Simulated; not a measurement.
An input:

```yaml
crystal:
  lattice:
    - [0.0, 2.7354874691, 2.7354874691]
    - [2.7354874691, 0.0, 2.7354874691]
    - [2.7354874691, 2.7354874691, 0.0]
  atoms:
    - { symbol: Si, position: [0.5, 0.5, 0.5] }
    - { symbol: Si, position: [0.75, 0.75, 0.75] }
hamiltonian:
  xc: pbe0
  pseudopotentials:
    kind: paw
    paw:
      Si: "pseudopotentials/Si.paw"
basis:
  ecutwfc: 420
  fft_grid_basis: typed
kpoints:
  mp_grid: { grid: [5, 5, 5], shift: [0, 0, 0] }
magnetization:
  spin_polarized: false
scf:
  occupations: { method: fermi_dirac, width: 0.1 }
```

Output

```
Engine: dft, x86_64-unknown-linux-gnu
Pseudopotentials: kind: paw
Pseudopotential: Si, paw, valence charge 4, recommended cutoff 420 eV (normal) 
Functional definition: PBE0
  parameter a = 0.25
  parameter kappa = 0.804
  parameter beta = 0.06672455060314922
  exchange = (1 - a)*pbe_x(kappa = kappa, mu = beta*pi^2/3) + a*exact_x
  correlation = pbe_c(beta = beta)
Crystal: 2 atoms, lattice volume = 40.939 Å³
Basis set: ecut = 420 eV, 821 PW (Γ)
Bands: 8, of which v1, the nominal top of the filled ones, is band 4 counted from 1 (3 counted from 0)
Symmetry: 48 space group operations
Space group: Fd-3m (ITA 227), of the structure as read, at distance tolerance 3.4e-5 Å
k-points: 10 of 125
Non-local potential: Si, projectors of the file, l = 0: 2, l = 1: 2, l = 2: 2
PAW form: soft (Blöchl's): semilocal exchange-correlation on the pseudo side does not see the compensation charge
PAW frozen core: Si, regenerated for the run's functional, and the local potential with it (the file was generated under x = pbe(κ = 0.804, μ = 0.2195149727645171), c = pbe(β = 0.06672455060314922))
PAW one-centre angular grid: Si, 110 points (default); XC on 64 Gauss nodes
Initial density: superposition of atomic densities (neutral atoms: chi_scale 0, normalization atom), corrected by the library's trained network
Initial wavefunctions: pseudopotential atomic-orbital guess
Functional: x = pbe(κ = 0.804, μ = 0.2195149727645171), c = pbe(β = 0.06672455060314922), warm-up for x = 0.75 pbe(κ = 0.804, μ = 0.2195149727645171) + 0.25 exact, c = pbe(β = 0.06672455060314922)
SCF iter   1: F=—  HF=-1271.551843 eV  |F-HF|=—  |Δ(HF+E_count)|=         —  Δρ=6.14e-4  dr2=5.26e-5  ethr=1.77e-3  ⟨swp⟩=7.3  Hψ=399  notcnv=0
SCF iter   2: F=—  HF=-1271.552037 eV  |F-HF|=—  |Δ(HF+E_count)|=   1.94e-4  Δρ=3.11e-4  dr2=1.26e-5  ethr=6.58e-7  ⟨swp⟩=3.9  Hψ=185  notcnv=0
iter 3 solved again at ethr=1.86e-9 eV; its pass at ethr=1.57e-7 eV (dr2=1.49e-7 eV) is discarded
SCF iter   3: F=—  HF=-1271.552085 eV  |F-HF|=—  |Δ(HF+E_count)|=   4.85e-5  Δρ=2.67e-5  dr2=1.53e-7  ethr=1.86e-9  ⟨swp⟩=2.8  Hψ=296  notcnv=0
SCF iter   4: F=—  HF=-1271.552085 eV  |F-HF|=—  |Δ(HF+E_count)|=   2.17e-7  Δρ=7.56e-6  dr2=1.26e-8  ethr=1.86e-9  ⟨swp⟩=3.0  Hψ=139  notcnv=0
SCF iter   5: F=-1271.552085 eV  HF=-1271.552085 eV  |F-HF|=1.04e-9  |Δ(HF+E_count)|=   2.19e-8  Δρ=1.80e-6  dr2=7.08e-10  ethr=1.57e-10  ⟨swp⟩=3.3  Hψ=159  notcnv=0
SCF 1 converged in 5 iterations: F = -1271.552085 eV  dr2 = 7.08e-10
Initial density: handed on by an earlier stage of this run
Initial wavefunctions: those handed on with the density
Functional: x = 0.75 pbe(κ = 0.804, μ = 0.2195149727645171) + 0.25 exact, c = pbe(β = 0.06672455060314922)
Frozen-core exchange: fock
iter 1 solved again at ethr=2.79e-5 eV; its pass at ethr=1.00e-1 eV (dr2=2.23e-3 eV) is discarded
SCF iter   1: F=—  HF=-1272.869742 eV  |F-HF|=—  |Δ(HF+E_count)|=         —  Δρ=3.03e-3  dr2=2.89e-3  ethr=2.79e-5  ⟨swp⟩=4.7  Hψ=455  notcnv=0
SCF iter   2: F=—  HF=-1272.868623 eV  |F-HF|=—  |Δ(HF+E_count)|=   1.12e-3  Δρ=1.41e-3  dr2=1.28e-3  ethr=2.79e-5  ⟨swp⟩=2.0  Hψ=121  notcnv=0
SCF iter   3: F=—  HF=-1272.873183 eV  |F-HF|=—  |Δ(HF+E_count)|=   4.56e-3  Δρ=5.76e-4  dr2=1.38e-4  ethr=6.75e-6  ⟨swp⟩=3.7  Hψ=160  notcnv=0
SCF iter   4: F=—  HF=-1272.873148 eV  |F-HF|=—  |Δ(HF+E_count)|=   3.47e-5  Δρ=5.86e-5  dr2=2.49e-5  ethr=1.23e-6  ⟨swp⟩=2.3  Hψ=124  notcnv=0
SCF iter   5: F=—  HF=-1272.873288 eV  |F-HF|=—  |Δ(HF+E_count)|=   1.40e-4  Δρ=1.19e-4  dr2=6.41e-6  ethr=1.13e-8  ⟨swp⟩=4.7  Hψ=259  notcnv=0
SCF iter   6: F=-1272.873286 eV  HF=-1272.873286 eV  |F-HF|=5.01e-9  |Δ(HF+E_count)|=   2.10e-6  Δρ=4.17e-6  dr2=1.05e-6  ethr=1.13e-8  ⟨swp⟩=3.0  Hψ=162  notcnv=0
SCF 2 stopped early in 6 iterations: F = -1272.873286 eV  dr2 = 1.05e-6
hybrid outer 1: dexx = +5.613e-3 eV, tail = 3.48e-6 eV
Frozen-core exchange: fock
SCF iter   1: F=—  HF=-1272.873277 eV  |F-HF|=—  |Δ(HF+E_count)|=         —  Δρ=2.07e-5  dr2=1.83e-7  ethr=2.17e-7  ⟨swp⟩=4.5  Hψ=208  notcnv=0
iter 2 solved again at ethr=5.18e-11 eV; its pass at ethr=1.94e-9 eV (dr2=4.14e-9 eV) is discarded
SCF iter   2: F=-1272.873277 eV  HF=-1272.873277 eV  |F-HF|=8.82e-10  |Δ(HF+E_count)|=   2.05e-8  Δρ=6.64e-6  dr2=2.76e-8  ethr=5.18e-11  ⟨swp⟩=2.5  Hψ=309  notcnv=0
SCF 3 converged in 2 iterations: F = -1272.873277 eV  dr2 = 2.76e-8
hybrid outer 2: dexx = +1.374e-7 eV, tail = 5.69e-8 eV, Δε = 8.20e-4 eV (about 1.20e-4 eV left of the loop's levels)
hybrid SCF converged: 2 outer / 8 inner (+5 warm-up), last move |dexx| = 1.37e-7 eV, tail = 5.69e-8 eV
Stability not checked: this state was not tested for a lower state beside it, because the functional holds exact exchange (a hybrid, or Hartree-Fock), whose exchange loop this test does not read (fock_operator; see scf.lower_state_search)
Free energy (F): -1272.873277 eV
Frozen-core exchange: fock
Harris-Foulkes:  -1272.873277 eV  (|F-HF|=8.82e-10)
Internal energy: -1272.873263 eV  (E = F + TS)
E sigma→0 (E₀):  -1272.873270 eV
Entropy (-TS):   -0.000014 eV (-0.007 meV/atom)
Fermi energy:    6.218002 eV
--- Per-component energies (eV) ---
  E_band       = -1.918213
  E_kinetic    = 80.451906
  E_local      = -55.251394  (includes V_loc(G=0)·N_el)
  E_nonlocal   = 50.328417
  E_hartree    = 15.321719
  E_xc         = -85.354209
  E_vxc        = -72.720538  (∫ρ·V_xc dr)
  E_exx        = -14.357905  (= α·E_x^exact, valence–valence)
  E_paw        = -1037.049126  (= ΣΔE_a)
  E_vpaw       = -6.654673  (= ΣTr[D̂ρ^β])
  E_aug_tail   = 0.000013  (compensation charges beyond the density's cutoff)
  E_ewald      = -226.849461
  E_core_change = -0.113223  (= ΣΔE_core)
  E_smearing   = -0.000014  (= −TS)
  E_closure    = 0.000000  (closes the sum)
  Σ components = -1272.873277   (vs F -1272.873277, Δ=-2.27e-13)
--- Band table (eV; the first three rows and the last of 10) ---
  k-point 0: bands = ["-7.8909", "5.3290", "5.3290", "5.3290", "9.3109", "9.3109"]
  k-point 1: bands = ["-7.3276", "2.0483", "4.7186", "4.7186", "8.8956", "10.1645"]
  k-point 2: bands = ["-5.8429", "-1.5989", "4.0981", "4.0981", "8.2443", "10.2388"]
  k-point 9: bands = ["-4.4476", "-1.9617", "1.0216", "2.1162", "10.1667", "10.5400"]
  guard bands above this table: 2 of the run's 8 bands. The solve was not asked for them (output.publish_guard_bands: true or output.eigenvalues: true publishes all)
```

The run behind this (2 atoms in its input) took 3.9 s on 4 threads (processor not recorded). The program was a development build.
